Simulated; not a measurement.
InGa2N3, ordered on the zincblende lattice (Imm2) with 6 atoms a cell, relaxed with r2SCAN, was run in a PAW code under altered settings. All numbers are computed, without spin polarisation but where a row says otherwise.

```xyz
6
Lattice="-1.6402 4.9465 2.3378 1.6402 -4.9465 2.3378 1.6402 4.9465 -2.3378" Properties=species:S:1:pos:R:3 pbc="T T T"
Ga    1.6402    1.6771    2.3421
N     0.0000    1.7693    1.2531
Ga    0.0000    3.2694    0.0043
N     1.6402    3.1773   -1.0848
In    0.0000    0.0000    0.0093
N     0.0000    4.9465    0.9828
```

The base run's other keys:
```yaml
kpoints:
  mp_grid: { grid: [4, 4, 4] }
hamiltonian:
  xc: hse06
scf:
  occupations: { method: fixed }
  n_extra_bands: 5
```

It takes 16 iterations with 1527 plane waves at 420 eV and 18 k points, and leaves a mean stress of -0.61 GPa. The gap over this mesh is 1.840 eV. It ran on 4 threads of Arm Neoverse N1, with other jobs on the host.

Outcomes, with energy and stress as changes against the base:
```
                                    setting    outcome  ΔF (meV/atom)  Δ mean stress (GPa)  gap on the mesh (eV)  iterations  wall time
                  scf.exx.singularity: none  converged           -0.1                  0.0                 1.841          16       46 s
PBE hybrid, exx coeff 0.1, omega 0.2078 1/Å  converged              –                 +3.5                 1.146          16       45 s
  PBE hybrid, exx coeff -0.2, omega 0.1 1/Å    refused              –                    –                     –           –     0.03 s
```
A dash marks a value that wasn't obtained or can't be compared. Stress is positive in compression. The base took 48 s.

- PBE hybrid, exx coeff 0.1, omega 0.2078 1/Å. That is 10 % exact exchange, screened with ω = 0.2078 1/Å, against HSE06's 25 % screened at 0.208 1/Å. The mean stress moves by +3.5 GPa and the gap on the mesh by -0.693 eV (to 1.146). Totals of different functionals aren't comparable.
- PBE hybrid, exx coeff -0.2, omega 0.1 1/Å. The input is refused before any iteration. Error: invalid value for `hamiltonian.xc.exx.coeff`: must be finite and in (0, 1]; got -0.2

Within 1 meV an atom, 0.1 GPa and 0.005 eV of the base stay: scf.exx.singularity: none.

Spin-orbit coupling is left out, which matters wherever the heavy atoms make up the band edges.

The program warns that its thresholds are loose for a hybrid's stress.

The meshes of the hybrids are coarse, so their gaps aren't converged to the digits shown.
